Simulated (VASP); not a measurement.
# TiH2 (P6_3/mmc) in VASP: reference runs

Reference runs on TiH2: the cell as given and a disturbed copy.

Program: VASP 6.6.1. These are calculated values, not measurements. Logs are shortened: lines on timing, memory, paths and dates and some standing lists are left out, and cuts for length are marked.

**1. Starting point**

Symmetry: P6_3/mmc, No. 194, hexagonal system. The conventional cell has a = 3.072 Å, b = 3.072 Å, c = 5.214 Å, α = 90.00°, β = 90.00°, γ = 120.00°. Ti (site symmetry -6m2) has 3 H at 1.77 Å as nearest neighbours. Around H (site symmetry -6m2) lie 3 Ti at 1.77 Å. H (site symmetry -3m) has 6 Ti at 2.20 Å and 6 H at 2.20 Å as nearest neighbours.

The cell was built by a generator and needn't be a form met in nature.

**2. Single point, PBE**

INCAR

```
PREC = Accurate
ENCUT = 520
EDIFF = 1E-7
ISMEAR = -1
SIGMA = 0.05
LREAL = False
LASPH = True
NELM = 100
ALGO = Normal
ISIF = 2
LWAVE = False
LCHARG = True
GGA = PE
LELF = True
LVHAR = True
NBANDS = 23
```

KPOINTS

```
Automatic mesh
0
Gamma
  10 10 5
```

POSCAR

```
TiH2
1.0
    3.0720000000      0.0000000000      0.0000000000
   -1.5360000000      2.6604300000      0.0000000000
    0.0000000000      0.0000000000      5.2138100000
Ti H
2 4
Direct
    0.3333300000      0.6666700000      0.2500000000
    0.6666700000      0.3333300000      0.7500000000
    0.3333300000      0.6666700000      0.7500000000
    0.6666700000      0.3333300000      0.2500000000
    0.0000000000      0.0000000000      0.0000000000
    0.0000000000      0.0000000000      0.5000000000
```

Potentials or basis: VASP PAW PBE potentials, release 64 (Ti_sv, H).

Run with:

```sh
$ cat potpaw_PBE.64/Ti_sv/POTCAR potpaw_PBE.64/H/POTCAR > POTCAR
$ mpirun -np 1 vasp_std > vasp.out
```

OUTCAR:

```text
PREC = Accurate
   ENCUT = 520
   EDIFF = 1E-7
   ISMEAR = -1
   LREAL = False
   LASPH = True
   NELM = 100
   ISIF = 2
   GGA = PE

 ion  position               nearest neighbor table
   1  0.333  0.667  0.250-   4 1.77   4 1.77   4 1.77
   2  0.667  0.333  0.750-   3 1.77   3 1.77   3 1.77
   3  0.333  0.667  0.750-   2 1.77   2 1.77   2 1.77
   4  0.667  0.333  0.250-   1 1.77   1 1.77   1 1.77
   5  0.000  0.000  0.000-
   6  0.000  0.000  0.500-

  LATTYP: Found a hexagonal cell.
 ALAT       =     3.0720000000
 C/A-ratio  =     1.6972037760

  Lattice vectors:

 A1 = (   3.0720000000,   0.0000000000,   0.0000000000)
 A2 = (  -1.5360000000,   2.6604300000,   0.0000000000)
 A3 = (   0.0000000000,   0.0000000000,   5.2138100000)

Analysis of symmetry for initial positions (statically):
=====================================================================
 Subroutine PRICEL returns:
 Original cell was already a primitive cell.

 Routine SETGRP: Setting up the symmetry group for a
 hexagonal supercell.

 Subroutine GETGRP returns: Found  8 space group operations
 (whereof  4 operations were pure point group operations)
 out of a pool of 24 trial point group operations.

The static configuration has the point symmetry C_2h.
 The point group associated with its full space group is D_2h.

Analysis of symmetry for dynamics (positions and initial velocities):
=====================================================================
 Subroutine PRICEL returns:
 Original cell was already a primitive cell.

 Routine SETGRP: Setting up the symmetry group for a
 hexagonal supercell.

 Subroutine GETGRP returns: Found  8 space group operations
 (whereof  4 operations were pure point group operations)
 out of a pool of 24 trial point group operations.

The dynamic configuration has the point symmetry C_2h.
 The point group associated with its full space group is D_2h.

 Subroutine INISYM returns: Found  8 space group operations
 (whereof  4 operations are pure point group operations),
 and found     1 'primitive' translations

----------------------------------------------------------------------------------------

                                     Primitive cell

  volume of cell :      42.6116

  direct lattice vectors                    reciprocal lattice vectors
     3.072000000  0.000000000  0.000000000     0.325520833  0.187939544  0.000000000
    -1.536000000  2.660430000  0.000000000     0.000000000  0.375879087  0.000000000
     0.000000000  0.000000000  5.213810000     0.000000000  0.000000000  0.191798320

  length of vectors
     3.072000000  3.071999965  5.213810000     0.375879083  0.375879087  0.191798320

  position of ions in fractional coordinates (direct lattice)
     0.333330000  0.666670000  0.250000000
     0.666670000  0.333330000  0.750000000
     0.333330000  0.666670000  0.750000000
     0.666670000  0.333330000  0.250000000
     0.000000000  0.000000000  0.000000000
     0.000000000  0.000000000  0.500000000

  ion indices of the primitive-cell ions
   primitive index   ion index
                 1           1
                 2           2
                 3           3
                 4           4
                 5           5
                 6           6

----------------------------------------------------------------------------------------

 KPOINTS: Automatic mesh

Automatic generation of k-mesh.
 Grid dimensions read from file:
 generate k-points for:   10   10    5

 Generating k-lattice:

  Cartesian coordinates                     Fractional coordinates (reciprocal lattice)
     0.032552083  0.018793954  0.000000000     0.100000000 -0.000000000  0.000000000
     0.000000000  0.037587909  0.000000000     0.000000000  0.100000000  0.000000000
     0.000000000  0.000000000  0.038359664     0.000000000  0.000000000  0.200000000

  Length of vectors
     0.037587908  0.037587909  0.038359664

  Shift w.r.t. Gamma in fractional coordinates (k-lattice)
     0.000000000  0.000000000  0.000000000

 Subroutine IBZKPT returns following result:
 ===========================================

 Found     93 irreducible k-points:

 Following reciprocal coordinates:
            Coordinates               Weight
  0.000000  0.000000  0.000000      1.000000
  0.100000 -0.000000  0.000000      4.000000
 -0.100000  0.100000  0.000000      2.000000
  0.200000 -0.000000  0.000000      4.000000
 -0.200000  0.200000  0.000000      2.000000
  0.300000 -0.000000  0.000000      4.000000
[... 16 lines left out ...]
  0.200000  0.200000  0.000000      2.000000
 -0.200000  0.400000  0.000000      4.000000
 [... further k-points ...]
   k-points           NKPTS =     93   k-points in BZ     NKDIM =     93   number of bands    NBANDS=     23
   number of dos      NEDOS =    301   number of ions     NIONS =      6
   total plane-waves  NPLWV =  23040
   dimension x,y,z NGX =    24 NGY =   24 NGZ =   40
   dimension x,y,z NGXF=    48 NGYF=   48 NGZF=   80
   ions per type =               2   4
   NGX,Y,Z   is equivalent  to a cutoff of  12.99, 12.99, 12.75 a.u.
   NGXF,Y,Z  is equivalent  to a cutoff of  25.98, 25.98, 25.51 a.u.
 SYSTEM =  unknown system
   PREC   = accura    normal or accurate (medium, high low for compatibility)
   ISTART =      0    job   : 0-new  1-cont  2-samecut
   ICHARG =      2    charge: 1-file 2-atom 10-const
   ISPIN  =      1    spin polarized calculation?
   LNONCOLLINEAR =      F non collinear calculations
   LSORBIT =      F    spin-orbit coupling
   LASPH  =      T    aspherical Exc in radial PAW
   ENCUT  =  520.0 eV  38.22 Ry    6.18 a.u.   5.71  5.71  9.69*2*pi/ulx,y,z
   NELM   =    100;   NELMIN=  2; NELMDL= -5     # of ELM steps
   EDIFF  = 0.1E-06   stopping-criterion for ELM
   LREAL  =      F    real-space projection
   EDIFFG = 0.1E-05   stopping-criterion for IOM
   NSW    =      0    number of steps for IOM
   IBRION =     -1    ionic relax: 0-MD 1-quasi-New 2-CG
   NFREE  =      0    steps in history (QN), initial steepest desc. (CG)
   ISIF   =      2    stress and relaxation
   ISYM   =      2    0-nonsym 1-usesym 2-fastsym
   POTIM  = 0.5000    time-step for ionic-motion
   TEBEG  =    0.0;   TEEND  =   0.0 temperature during run
   PSTRESS=    0.0 pullay stress
   NELECT =      28.0000    total number of electrons
   NUPDOWN=      -1.0000    fix difference up-down
   EMIN   =  10.00;   EMAX   =-10.00  energy-range for DOS
   EFERMI =   0.00;   METHOD = LEGACY
   ISMEAR =    -1;   SIGMA  =   0.05  broadening in eV -4-tet -1-fermi 0-gaus
   EFERMI_NEDOS =   21; number of points for ismear=-14 and -15
   IALGO  =     38    algorithm
   IMIX   =      4    mixing-type and parameters
     AMIX     =   0.40;   BMIX     =  1.00
     AMIX_MAG =   1.60;   BMIX_MAG =  1.00
  volume/ion in A,a.u.               =       7.10        47.93
  Fermi-wavevector in a.u.,A,eV,Ry     =   1.423262  2.689575 27.560966  2.025674
  Thomas-Fermi vector in A             =   2.543878
   LORBIT       =      0    0 simple, 1 ext, 2 COOP (PROOUT), +10 PAW based schemes
   GGA     = PE    functional components
   LHFCALC =     F    Hartree Fock is set to
   AEXX    =    0.0000 exact exchange contribution
   IVDW    =     0    specifies the selected vdW correction
   LEPSILON=     F    determine dielectric tensor
   LRPA    =     F    only Hartree local field effects (RPA)
 non-spin polarized calculation
  energy-cutoff  :      520.00
  volume of cell :       42.61
 maximum number of plane-waves:      1166
   NGX = 11   NGY = 11   NGZ = 19

 number of electron      27.9999990 magnetization

 Free energy of the ion-electron system (eV)
  ---------------------------------------------------
  ext. energy  EPLUGINS =         0.00000000
  ---------------------------------------------------
  free energy    TOTEN  =       -30.64558130 eV

  energy without entropy =      -30.62652521  energy(sigma->0) =      -30.63605325

 E-fermi :   8.0437     XC(G=0): -11.6778

 val. band max:        8.0191671846   @ k =   0.5000   0.5000   0.0000
 cond. band min:       8.0583031055   @ k =  -0.2000   0.5000   0.2000
 fundamental gap:      0.0391359209
 Fermi energy:         8.0436639868

 k-point     1 :       0.0000    0.0000    0.0000
  band No.  band energies     occupation
      1     -48.9984      2.00000
      2     -48.9499      2.00000
      3     -25.3740      2.00000
      4     -25.1386      2.00000
      5     -25.1386      2.00000
      6     -25.0998      2.00000
[... 15 lines left out ...]
     22      12.6581      0.00000
     23      16.8163      0.00000

 k-point     2 :       0.1000   -0.0000    0.0000
  band No.  band energies     occupation
      1     -48.9926      2.00000
      2     -48.9462      2.00000
      3     -25.3612      2.00000
      4     -25.1752      2.00000
      5     -25.1482      2.00000
      6     -25.1377      2.00000
[... 15 lines left out ...]
     22      12.5855      0.00000
     23      17.1732      0.00000

 k-point     3 :      -0.1000    0.1000    0.0000
  band No.  band energies     occupation
      1     -48.9926      2.00000
      2     -48.9462      2.00000
      3     -25.3612      2.00000
      4     -25.1752      2.00000
      5     -25.1482      2.00000
      6     -25.1377      2.00000
[... 15 lines left out ...]
     22      12.5855      0.00000
     23      17.1733      0.00000

 k-point     4 :       0.2000   -0.0000    0.0000
  band No.  band energies     occupation
      1     -48.9772      2.00000
      2     -48.9369      2.00000
      3     -25.3256      2.00000
      4     -25.2721      2.00000
      5     -25.2337      2.00000
      6     -25.1727      2.00000
[... 15 lines left out ...]
     22      12.5993      0.00000
     23      15.9590      0.00000

 k-point     5 :      -0.2000    0.2000    0.0000
  band No.  band energies     occupation
      1     -48.9772      2.00000
      2     -48.9369      2.00000
      3     -25.3256      2.00000
      4     -25.2721      2.00000
      5     -25.2337      2.00000
      6     -25.1727      2.00000
[... 15 lines left out ...]
     22      12.5994      0.00000
     23      15.9590      0.00000

 k-point     6 :       0.3000   -0.0000    0.0000
  band No.  band energies     occupation
      1     -48.9573      2.00000
      2     -48.9262      2.00000
      3     -25.3932      2.00000
      4     -25.3471      2.00000
      5     -25.2760      2.00000
      6     -25.2020      2.00000
[... 15 lines left out ...]
     22      13.1879      0.00000
     23      14.7715      0.00000

 k-point     7 :      -0.3000    0.3000    0.0000
  band No.  band energies     occupation
      1     -48.9573      2.00000
      2     -48.9262      2.00000
      3     -25.3932      2.00000
      4     -25.3471      2.00000
      5     -25.2760      2.00000
      6     -25.2020      2.00000
[... 353 lines left out ...]
     22      13.1716      0.00000
     23      14.0123      0.00000

 k-point    21 :      -0.1000    0.5000    0.0000
  band No.  band energies     occupation
      1     -48.9324      2.00000
      2     -48.9168      2.00000
      3     -25.5067      2.00000
      4     -25.4517      2.00000
      5     -25.2538      2.00000
      6     -25.2021      2.00000
[... 15 lines left out ...]
     22      13.1716      0.00000
     23      14.0123      0.00000

 k-point    22 :       0.5000    0.4000    0.0000
  band No.  band energies     occupation
      1     -48.9324      2.00000
      2     -48.9168      2.00000
      3     -25.5067      2.00000
      4     -25.4517      2.00000
      5     -25.2538      2.00000
      6     -25.2021      2.00000
[... 15 lines left out ...]
     22      13.1717      0.00000
     23      14.0124      0.00000

 k-point    23 :       0.2000    0.2000    0.0000
  band No.  band energies     occupation
      1     -48.9476      2.00000
      2     -48.9217      2.00000
      3     -25.3950      2.00000
      4     -25.3902      2.00000
      5     -25.2499      2.00000
      6     -25.2398      2.00000
[... 15 lines left out ...]
     22      13.1195      0.00000
     23      14.8909      0.00000

 k-point    24 :      -0.2000    0.4000    0.0000
  band No.  band energies     occupation
      1     -48.9476      2.00000
      2     -48.9217      2.00000
      3     -25.3950      2.00000
      4     -25.3902      2.00000
      5     -25.2499      2.00000
      6     -25.2398      2.00000
[... 15 lines left out ...]
     22      13.1195      0.00000
     23      14.8908      0.00000

 [... further k-points ...]

------------------------ aborting loop because EDIFF is reached ----------------------------------------

  FORCE on cell =-STRESS in cart. coord.  units (eV):
  Direction    XX          YY          ZZ          XY          YZ          ZX
  --------------------------------------------------------------------------------------
  -------------------------------------------------------------------------------------
  Total        0.0468514      0.0473808     -0.1124934      0.0004585      0.0000000      0.0000000
  in kB        1.7615902      1.7814952     -4.2296970      0.0172382      0.0000000      0.0000000
  external PRESSURE =      -0.2288705 kB  Pullay stress =       0.0000000 kB

 VOLUME and BASIS-vectors are now :
 -----------------------------------------------------------------------------
  energy-cutoff  :      520.00
  volume of cell :       42.61
      direct lattice vectors                 reciprocal lattice vectors
     3.072000000  0.000000000  0.000000000     0.325520833  0.187939544  0.000000000
    -1.536000000  2.660430000  0.000000000     0.000000000  0.375879087  0.000000000
     0.000000000  0.000000000  5.213810000     0.000000000  0.000000000  0.191798320

 POSITION                                       TOTAL-FORCE (eV/Angst)
 -----------------------------------------------------------------------------------
     -0.00002      1.77363      1.30345         0.000289     -0.000167      0.000000
      1.53602      0.88680      3.91036        -0.000289      0.000167      0.000000
     -0.00002      1.77363      3.91036         0.000295     -0.000170     -0.000000
      1.53602      0.88680      1.30345        -0.000295      0.000170      0.000000
      0.00000      0.00000      0.00000         0.000000     -0.000000      0.000000
      0.00000      0.00000      2.60690         0.000000     -0.000000      0.000000
 -----------------------------------------------------------------------------------
    total drift:                                0.000000     -0.000000      0.000000

  FREE ENERGIE OF THE ION-ELECTRON SYSTEM (eV)
  ---------------------------------------------------
  free  energy   TOTEN  =       -30.6455812981 eV

  energy  without entropy=      -30.6265252111  energy(sigma->0) =      -30.63605325
```

It took 32 s on 1 thread of Intel Xeon 6975P-C (Granite Rapids), shared host; peak memory 0.21 GiB.

What came out:

```yaml
Free_energy: -30.6456 eV
Pressure: 0.0 GPa
Band_gap_on_the_k_mesh: none (metal or under the smearing width)
```

Stress tensor (GPa, compression positive):
```
 0.18  0.00  0.00
 0.00  0.18  0.00
 0.00  0.00 -0.42
```

Levels at points of the mesh, in eV from the Fermi level:
```tsv
k point	band 12	band 13	band 14	band 15	band 16	band 17
(0.00, 0.00, 0.00)	-1.28	-0.10	-0.10	0.31	0.31	1.35
(0.50, 0.00, 0.00)	-5.37	-0.59	-0.02	0.23	1.97	2.48
(0.50, 0.50, 0.00)	-5.37	-0.59	-0.02	0.23	1.97	2.48
```

**3. Single point, PBE (atoms moved at random, drawn with an rms of 0.05 Å)**

INCAR

```
ALGO = Normal ; EDIFF = 1E-7
ENCUT = 520 ; GGA = PE
ISIF = 2 ; ISMEAR = -1
LASPH = True ; LCHARG = True
LELF = True ; LREAL = False
LVHAR = True ; LWAVE = False
NBANDS = 23 ; NELM = 100
PREC = Accurate ; SIGMA = 0.05
```

KPOINTS

```
k-points
0
Gamma
  10 10 5
```

POSCAR

```
TiH2
1.0
    3.0720000000      0.0000000000      0.0000000000
   -1.5360000000      2.6604300000      0.0000000000
    0.0000000000      0.0000000000      5.2138100000
Ti H
2 4
Direct
    0.3391310000      0.6799710000      0.2470180000
    0.6672700000      0.3403230000      0.7535080000
    0.3233870000      0.6829670000      0.7547300000
    0.6718310000      0.3277100000      0.2416520000
    0.0035810000      0.0020840000     -0.0066720000
    0.0056920000     -0.0075220000      0.4887290000
```

Potentials or basis: VASP PAW PBE potentials, release 64 (Ti_sv, H).

Run with:

```sh
$ cat potpaw_PBE.64/Ti_sv/POTCAR potpaw_PBE.64/H/POTCAR > POTCAR
$ mpirun -np 1 vasp_std > vasp.out
```

Wall time 82 s (1 thread of Intel Xeon 6975P-C (Granite Rapids), shared host); peak memory 0.31 GiB.

Results (log left out):

| Property | Result |
| --- | --- |
| Free energy | -30.6076 eV |
| Pressure | 0.3 GPa |
| Largest force | 0.688 eV/Å |
| Band gap on the k mesh | none (metal or under the smearing width) |

Forces on the atoms (eV/Å):
```
Ti   0.231 -0.529  0.374
Ti  -0.383  0.190 -0.246
H    0.469 -0.252 -0.065
H   -0.192  0.487 -0.060
H   -0.044  0.024 -0.020
H   -0.081  0.080  0.017
```

Stress tensor (GPa, compression positive):
```
-1.37  1.53 -0.10
 1.53  2.58  0.16
-0.10  0.16 -0.31
```

Levels at points of the mesh, in eV from the Fermi level:
```tsv
k point	band 12	band 13	band 14	band 15	band 16	band 17
(0.00, 0.00, 0.00)	-1.30	-0.12	-0.09	0.30	0.32	1.34
(0.50, 0.00, 0.00)	-5.37	-0.55	-0.01	0.23	1.90	2.49
(0.00, 0.50, 0.00)	-5.33	-0.62	-0.05	0.23	1.97	2.46
(0.50, 0.50, 0.00)	-5.35	-0.58	-0.03	0.23	2.00	2.47
```
